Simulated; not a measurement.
Method: DFT PBE, scalar-relativistic, plane waves, PAW. Several structures of Ga3AsN2 were relaxed, and the powder pattern of one of them was computed from 10° to 70° in 2θ (λ = 1.5406 Å; lines under 1 % are left out).

Cu Kα1 powder pattern (kinematic, no thermal factors).
2θ (°) (relative intensity): 32.44 (6), 34.02 (30), 38.42 (100), 40.72 (16), 44.94 (19), 51.55 (2), 52.99 (12), 57.87 (28), 62.24 (6), 68.85 (4)

Question: Which structure gives it?
A.

Space group P3m1 (No. 156). a = 3.468 Å, b = 3.468 Å, c = 8.795 Å, α = 90.00°, β = 90.00°, γ = 120.00°
```
atom  site  symmetry       x       y       z
  Ga    1a       3m. 0.0000  0.0000  0.0478
  Ga    1b       3m. 0.3333  0.6667  0.6253
  Ga    1c       3m. 0.6667  0.3333  0.3360
  As    1b       3m. 0.3333  0.6667  0.9092
   N    1c       3m. 0.6667  0.3333  0.5612
   N    1a       3m. 0.0000  0.0000  0.2704
```

B.

Space group P-3m1 (No. 164). a = 3.184 Å, b = 3.184 Å, c = 8.857 Å, α = 90.00°, β = 90.00°, γ = 120.00°
```csv
atom,site,symmetry,x,y,z
Ga,2d,3m.,0.6667,0.3333,0.7736
Ga,1b,-3m.,0.0000,0.0000,0.5000
As,1a,-3m.,0.0000,0.0000,0.0000
N,2d,3m.,0.3333,0.6667,0.6437
```

C.

Space group I4/mmm (No. 139). a = 3.436 Å, b = 3.436 Å, c = 13.761 Å, α = 90.00°, β = 90.00°, γ = 90.00°
```json
{"atom": "Ga", "site": "4e", "symmetry": "4mm", "x": "0.5000", "y": "0.5000", "z": "0.3158"}
{"atom": "Ga", "site": "2b", "symmetry": "4/mmm", "x": "0.5000", "y": "0.5000", "z": "0.0000"}
{"atom": "As", "site": "2a", "symmetry": "4/mmm", "x": "0.0000", "y": "0.0000", "z": "0.0000"}
{"atom": "N", "site": "4e", "symmetry": "4mm", "x": "0.5000", "y": "0.5000", "z": "0.1745"}
```

D.

Space group I-4m2 (No. 119). a = 3.507 Å, b = 3.507 Å, c = 14.748 Å, α = 90.00°, β = 90.00°, γ = 90.00°
| atom | site | symmetry | x | y | z |
| --- | --- | --- | --- | --- | --- |
| Ga | 2a | -4m2 | 0.0000 | 0.0000 | 0.0000 |
| Ga | 4e | 2mm. | 0.5000 | 0.5000 | 0.1411 |
| As | 2d | -4m2 | 0.5000 | 0.0000 | 0.2500 |
| N | 4f | 2mm. | 0.0000 | 0.5000 | 0.0691 |

Answer: B. Its strongest line, at 2θ = 38.42°, has d = λ/(2 sin θ) = 2.341 Å and is the (1 0 2) reflection of the conventional P-3m1 cell with a = 3.184 Å, c = 8.857 Å. The others have their strongest lines at 31.5° (A); 37.0° (C); 31.3° (D).

The cells needn't be stable.
